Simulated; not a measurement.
Formation energy of HgF₂ (CdI2-type structure)

Computed with an electronic-structure code (plane waves, PAW, 420 eV cutoff): PBEsol, scalar-relativistic, no spin polarisation, Γ-centred 10×10×6 mesh, 0.05 eV Gaussian smearing; PAW files: the program's generated set soft_2.

This is a trial structure; measured cells of the compound in the Crystallography Open Database are in space group Fm-3m.

It takes space group P-3m1 (No. 164, trigonal). The conventional cell has a = 3.628 Å, b = 3.628 Å, c = 4.319 Å, α = 90.00°, β = 90.00°, γ = 120.00°. Around Hg (site symmetry -3m) lie 6 F at 2.31 Å. F (site symmetry 3m) has 3 Hg at 2.31 Å as nearest neighbours. (Shells end 15 % past the nearest neighbour.)

The elements were computed in their standard states (gases as isolated molecules) with the same datasets, cutoff and functional. Absolute energies hang on the potentials; compare differences alone.

Energy of the relaxed cell (3 atoms, smearing extrapolated to zero): -15267.306 eV. Elements, in eV/atom: Hg -13668.015, F -797.643.

Q: What is the formation energy?

A: [-15267.306 − (1 × -13668.015 + 2 × -797.643)] / 3 = -1.33 eV/atom, or -129 kJ per mole of atoms.

The value is for 0 K, without zero-point energy and without any correction for the binding of gas molecules. Uncorrected semilocal values for oxides, chalcogenides and halides often miss by tenths of an eV an atom. A negative value shows stability against the elements alone, not against other compounds or structures.

 Spin–orbit coupling, which matters for such heavy elements, is left out.

The PBEsol single point behind this (3 atoms in its input) needed 13 s of wall time on 4 threads (processor not recorded). The command was `dft run input.yaml --threads 4 --pin off --max-ram 4096MiB --backend cpu --events-out ev --progress --plain --runs-dir out`. The program was a development build.
